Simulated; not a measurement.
**Compounds of Hf: energies of formation from the elements**

All-electron LAPW under PBE, scalar-relativistic, energies extrapolated to zero smearing, at cells relaxed on PAW files: HfN (Fm-3m), a = 4.55 Å, b = 4.55 Å, c = 4.55 Å, α = 90.00°, β = 90.00°, γ = 90.00°; HfRu (Pm-3m), a = 3.25 Å, b = 3.25 Å, c = 3.25 Å, α = 90.00°, β = 90.00°, γ = 90.00°; HfPt (Pm-3m), a = 3.33 Å, b = 3.33 Å, c = 3.33 Å, α = 90.00°, β = 90.00°, γ = 90.00°; HfOs (Pm-3m), a = 3.26 Å, b = 3.26 Å, c = 3.26 Å, α = 90.00°, β = 90.00°, γ = 90.00°; HfB₂ (P6/mmm), a = 3.15 Å, b = 3.15 Å, c = 3.49 Å, α = 90.00°, β = 90.00°, γ = 120.00°; HfH₂ (I4/mmm), a = 3.48 Å, b = 3.48 Å, c = 4.33 Å, α = 90.00°, β = 90.00°, γ = 90.00°.

The elements are taken as B alpha-B12, H H2 gas, Hf hcp, N N2 gas, Os hcp, Pt fcc, Ru hcp, by the same method, without zero-point or thermal terms. The structures needn't be the ground states, and some are hypothetical. Spin–orbit coupling is left out, and cells without a listed moment are non-magnetic or ran without spin. k spacings are 0.16 to 0.3 Å⁻¹, smearing 0.02 to 0.05 eV.

Problem. Order them by formation energy per atom, most negative first.
A. HfH₂ (I4/mmm)
B. HfRu (Pm-3m)
C. HfN (Fm-3m)
D. HfOs (Pm-3m)
E. HfB₂ (P6/mmm)
F. HfPt (Pm-3m)

Solution. C (-1.65 eV/atom), E (-1.01 eV/atom), F (-0.95 eV/atom), B (-0.77 eV/atom), D (-0.66 eV/atom), A (-0.47 eV/atom).

Timing: 23 timed runs behind this (inputs of 2 to 3 atoms) needed 1.3 s to 3.9 min of wall time each (median 38 s), on 1 to 2 threads of Arm Neoverse V1 or Intel Xeon 6975P-C (Granite Rapids). Launch command of the longest: `dft run input.yaml --threads 1 --pin off --max-ram 2048MiB --backend cpu --events-out ev --progress --plain --runs-dir out`. The hosts were shared, so the times are rough. The program was a development build.
